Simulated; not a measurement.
**Sr, simple cubic: geometry optimisation**

All numbers below come from DFT, PBE, plane waves (420 eV) with PAW, scalar-relativistic.

k-point mesh 8×8×8, Fermi-Dirac smearing 0.1 eV, no spin polarisation. Cell and atoms relax.

Starting structure:

```yaml
crystal:
  lattice:
    - [3.9327266275, 0.0, 0.0]
    - [0.0, 3.9327266275, 0.0]
    - [0.0, 0.0, 3.9327266275]
  atoms:
    - { symbol: Sr, position: [0.0, 0.0, 0.0] }
hamiltonian:
  xc: pbe
  pseudopotentials:
    kind: paw
    paw:
      Sr: "pseudopotentials/Sr.paw"
basis:
  ecutwfc: 420
  fft_grid_basis: typed
kpoints:
  mp_grid: { grid: [8, 8, 8], shift: [0, 0, 0] }
magnetization:
  spin_polarized: false
scf:
  occupations: { method: fermi_dirac, width: 0.1 }
relax:
  max_steps: 60
  f_tol: 0.01
  cell: {}
```

Q: What cell does the relaxation end in?

A: Pm-3m with a = 3.873 Å; 58.09 Å³ per atom against 60.82 at the start (-4.5 %).

Q: How much energy does the relaxation gain?

A: 2.7 meV per atom.

Path of the relaxation (the plane waves are chosen anew near the end, which can shift the energy a little):

```json
{"step": "0", "E − E(final) (meV/atom)": "2.66", "V (Å³/atom)": "60.825", "P (GPa)": "-0.31", "max force (eV/Å)": "0.000"}
{"step": "1", "E − E(final) (meV/atom)": "1.58", "V (Å³/atom)": "60.202", "P (GPa)": "-0.24", "max force (eV/Å)": "0.000"}
{"step": "2", "E − E(final) (meV/atom)": "-0.02", "V (Å³/atom)": "58.093", "P (GPa)": "0.01", "max force (eV/Å)": "0.000"}
{"step": "3", "E − E(final) (meV/atom)": "0.00", "V (Å³/atom)": "58.093", "P (GPa)": "0.01", "max force (eV/Å)": "0.000"}
```

Time and hardware: the PBE relaxation behind this took 6.7 s (wall time) on one thread of Intel Xeon Platinum 8259CL (Skylake/Cascade Lake). Command: `dft run input.yaml --threads 1 --pin off --max-ram 3584MiB --backend cpu --events-out ev --progress --plain --runs-dir out`. The host was shared, and the program was a development build.
